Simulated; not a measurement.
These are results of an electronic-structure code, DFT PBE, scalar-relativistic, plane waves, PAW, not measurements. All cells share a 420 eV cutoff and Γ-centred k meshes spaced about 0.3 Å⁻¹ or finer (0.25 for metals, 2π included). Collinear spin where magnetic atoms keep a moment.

Temperature and zero-point effects are left out.

Two relaxed structures of Ta2MnSb2O:

A. (ferromagnetic moments up to 3.5 μB)

Space group P-3m1 (No. 164). a = 3.517 Å, b = 3.517 Å, c = 10.067 Å, α = 90.00°, β = 90.00°, γ = 120.00°
| atom | site | symmetry | x | y | z |
| --- | --- | --- | --- | --- | --- |
| Ta | 2d | 3m. | 0.6667 | 0.3333 | 0.9045 |
| Mn | 1b | -3m. | 0.0000 | 0.0000 | 0.5000 |
| Sb | 2d | 3m. | 0.3333 | 0.6667 | 0.6853 |
| O | 1a | -3m. | 0.0000 | 0.0000 | 0.0000 |

B. (ferromagnetic moments up to 4.7 μB)

Space group P4/mmm (No. 123). a = 4.102 Å, b = 4.102 Å, c = 7.857 Å, α = 90.00°, β = 90.00°, γ = 90.00°
```
atom  site  symmetry       x       y       z
  Ta    2e      mmm. 0.5000  0.0000  0.5000
  Mn    1a     4/mmm  0.0000  0.0000  0.0000
  Sb    2h       4mm  0.5000  0.5000  0.7762
   O    1b     4/mmm  0.0000  0.0000  0.5000
```

Task: Which would you expect to be lower, and how large is the difference?

Result: B is lower, by 29 meV/atom. A has space group P-3m1 (No. 164), 18.0 Å³/atom and no gap on its mesh; B has space group P4/mmm (No. 123), 22.0 Å³/atom and no gap. Counting Mn, Sb or Ta atoms around O (for each partner element, those within 1.25 times its shortest distance or 1.15 times the sum of covalent radii, where it is the nearest in units of that sum or under 1.3), A has O 6 and B has O 4. The lower one is the more open, so pressure narrows the difference. In A, around Ta lie 3 O at 2.25 Å, 3 Ta at 2.80 Å and 3 Sb at 3.00 Å; around Mn lie 6 Sb at 2.76 Å; Sb has 3 Mn at 2.76 Å and 3 Ta at 3.00 Å; O is surrounded by 6 Ta at 2.25 Å. In B, Ta is surrounded by 2 O at 2.05 Å, 4 Ta at 2.90 Å and 4 Sb at 2.99 Å; Mn has 8 Sb at 3.39 Å; Sb is surrounded by 4 Ta at 2.99 Å and 4 Mn at 3.39 Å; O is surrounded by 4 Ta at 2.05 Å. Both come from trial cells of a structure search, whose lowest cell (P4mm, 18.2 Å³/atom) lies 61 meV/atom below the lower of the two.

For metals, differences of a few meV/atom aren't resolved. These runs have no spin–orbit coupling, which can matter for Sb and Ta. No Hubbard U is applied to the 3d shell of Mn. The magnetic state reached may not be the lowest. Cells relaxed within their symmetry can be saddle points. Some structure types and database cells were kept out of the candidates from the start, so a known form may be missing.

Timing: 3 of the runs behind this (PBE cell relaxation; inputs of 6 atoms) needed 8.1 to 17 min of wall time each, on one thread of Arm Neoverse N1. Launch command: `dft run input.yaml --threads 1 --pin off --max-ram 2560MiB --backend cpu --events-out ev --progress --plain --runs-dir out`. The hosts were shared with other jobs. The program was a development build.
